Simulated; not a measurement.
## Ta2PN: clamped-ion elastic tensor

All numbers below come from DFT PBEsol, scalar-relativistic, plane waves, PAW. Settings: 420 eV plane-wave cutoff, Γ-centred 15×15×8 mesh, Fermi-Dirac smearing of 0.15 eV. No spin polarisation.

The cell, relaxed at this level:
```
Ta P N
1.0
     3.40809    0.00000    0.00000
    -1.70405    2.95149    0.00000
     0.00000    0.00000    6.38339
Ta P N
2 1 1
Direct
  0.33333 0.66667 0.94106
  0.66667 0.33333 0.57513
  0.33333 0.66667 0.33708
  0.66667 0.33333 0.91673
```

The cell was built by swapping an element in a database structure (itself possibly hypothetical) and relaxing; it need not be the stable form of this composition. In a metal, frequencies and elastic constants depend on the k mesh and the smearing, soft modes and shear constants most. Spin–orbit coupling is left out, which can shift energies with elements as heavy as these.

Question: Give the clamped-ion elastic constants (GPa, Voigt order xx yy zz yz xz xy, on the axes of the cell above).

Answer:
C11 = 334.9, C12 = 166.8, C13 = 115.7, C14 = -1.5, C22 = 334.9, C23 = 115.7, C24 = 1.5, C33 = 344.5, C44 = 69.3, C55 = 69.3, C56 = -1.5, C66 = 84.0 GPa; the others vanish.

Question: And the moduli of a polycrystal (Hill averages)?

Answer: B = 201 GPa, G = 84 GPa, E = 221 GPa, ν = 0.32.

Timing: the PBEsol elastic-constant run behind this (4 atoms in its input) took 6.4 min of wall time on one thread (processor not recorded). The program was a development build.
